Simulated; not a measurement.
## What a trial cell of Fe₂N₃ relaxes into

Level of theory: DFT PBE, scalar-relativistic, plane waves, PAW. Cutoff 420 eV, Γ-centred k mesh, Gaussian smearing, collinear spin, first started from parallel moments.

The start puts Fe₂N₃ on the sites of a reported Mg3P2 cell (Pn-3m, No. 224), with Fe in place of P, N in place of Mg, at a guessed volume.

```
Fe N
1.0
     4.61816    0.00000    0.00000
     0.00000    4.61816    0.00000
     0.00000    0.00000    4.61816
Fe N
4 6
Direct
  0.25000 0.25000 0.25000
  0.25000 0.75000 0.75000
  0.75000 0.75000 0.25000
  0.75000 0.25000 0.75000
  0.00000 0.50000 0.50000
  0.00000 0.50000 0.00000
  0.50000 0.00000 0.50000
  0.00000 0.00000 0.50000
  0.50000 0.00000 0.00000
  0.50000 0.50000 0.00000
```

Steps on the 4×4×4 mesh (10 atoms). 4 of 5 steps are shown, and the free energy counts from the last. Trial steps that were taken back and renewals of the plane-wave basis can be among the rows.

| step | ΔF (meV/atom) | V (Å³/atom) | P (GPa) |
| --- | --- | --- | --- |
| 1 | 21.0 | 9.85 | -11.37 |
| 2 | 4.5 | 9.57 | -5.95 |
| 3 | -1.6 | 9.27 | 0.78 |
| 5 | 0.0 | 9.31 | -0.26 |

A final relaxation ran on a 8×8×8 mesh. The relaxed crystal, Pn-3m (No. 224):

```
Fe N
1.0
     4.52194    0.00000    0.00000
     0.00000    4.52194    0.00000
     0.00000    0.00000    4.52194
Fe N
4 6
Direct
  0.25000 0.25000 0.25000
  0.25000 0.75000 0.75000
  0.75000 0.75000 0.25000
  0.75000 0.25000 0.75000
  0.00000 0.50000 0.50000
  0.00000 0.50000 0.00000
  0.50000 0.00000 0.50000
  0.00000 0.00000 0.50000
  0.50000 0.00000 0.00000
  0.50000 0.50000 0.00000
```

```
Volume per atom          : 9.25 Å³
Density                  : 5.52 g/cm³
Energy over the elements : 0.72 eV/atom
Gap on the 8×8×8 mesh    : 0 eV (a metal)
Net moment per atom      : 0.84 μB
Largest site moment      : 1.76 μB
```

Formation energies are uncorrected and refer to the elements' standard structures at the same level (N₂ as a molecule).

The final run used a 8×8×8 mesh on its 10-atom cell and 0.10 eV smearing. For metals, differences of a few meV/atom aren't resolved.

Symmetry constrained the relaxation, so the result can be a saddle point.

Cost: 3 runs of about 2.5 core-minutes in all, on Intel Xeon (Ice Lake) (shared hosts).